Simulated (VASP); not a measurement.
Here is a VASP 6.6.1 calculation.

The input INCAR:

```
SYSTEM = CaO
ALGO     = Fast           ! electronic algorithm
DIPOL    = 0.5 0.5 0.500
EDIFF    = 1E-6           ! SCF threshold, eV
ENCUT    = 520            ! plane-wave cutoff, eV
GGA      = PE             ! functional
IDIPOL   = 3            
ISIF     = 2              ! what is computed and relaxed
ISMEAR   = 0              ! smearing method
KPAR     = 4            
LASPH    = .TRUE.         ! aspherical terms in the spheres
LCHARG   = .TRUE.         ! write CHGCAR
LDIPOL   = .TRUE.       
LREAL    = .FALSE.        ! projectors in reciprocal space
LVACPOTAV= .TRUE.       
LVHAR    = .TRUE.       
LWAVE    = .FALSE.        ! write WAVECAR
NELM     = 80             ! most SCF steps
PREC     = Accurate       ! precision mode
SIGMA    = 0.03           ! smearing width, eV
```

The input KPOINTS:

```
k-points
0
G
  8 6 1
  0 0 0
```

File POSCAR:

```
CaO                                     
1.0
    3.3799704000      0.0000000000      0.0000000000
    0.0000000000      4.7800000000      0.0000000000
    0.0000000000      0.0000000000     20.7599000000
  Ca              O             
     5     5
Direct
     0.0000000000000000    1.0000000000000000    0.3392394111358167
     0.5000000000000000    0.5000000000000000    0.4143911749139430
     0.0000000000000000    0.0000000000000000    0.5000024100000005
     0.5000000000000000    0.5000000000000000    0.5856136450860578
     1.0000000000000000    1.0000000000000000    0.6607605888641831
     1.0000000000000000    0.5000000000000000    0.3402866342802423
     0.5000000000000000    0.0000000000000000    0.4139985943122981
     0.0000000000000000    0.5000000000000000    0.5000024100000005
     0.5000000000000000    0.0000000000000000    0.5860062256877029
     0.0000000000000000    0.5000000000000000    0.6597133657197578
```

Potentials or basis: VASP PAW PBE potentials, release 64 (Ca_sv, O).

The run is started by

```bash
$ cat potpaw_PBE.64/Ca_sv/POTCAR potpaw_PBE.64/O/POTCAR > POTCAR
$ mpirun -np 4 vasp_std > vasp.out
```

Problem. Estimate the ionisation potential of the upper face.

Solution. 3.48 eV.

Problem. What does it give for the band gap on the k mesh?

Solution. 1.98 eV, direct.

Problem. Predict the largest force.

Solution. 0.009 eV/Å.

Forces in eV/Å, atoms in the order of the input:
```
Ca   0.000  0.000 -0.002
Ca   0.000  0.000 -0.006
Ca   0.000  0.000  0.000
Ca   0.000  0.000  0.006
Ca   0.000  0.000  0.002
O    0.000  0.000 -0.009
O    0.000  0.000 -0.004
O    0.000  0.000  0.000
O    0.000  0.000  0.004
O    0.000  0.000  0.009
```

PBE gaps usually lie below the measured ones, often by a third to a half.

Cost: the VASP run behind this took 2.9 min of wall time on 4 MPI ranks of Intel Xeon Platinum 8488C (Sapphire Rapids). The host was shared with other jobs, which can slow a run.
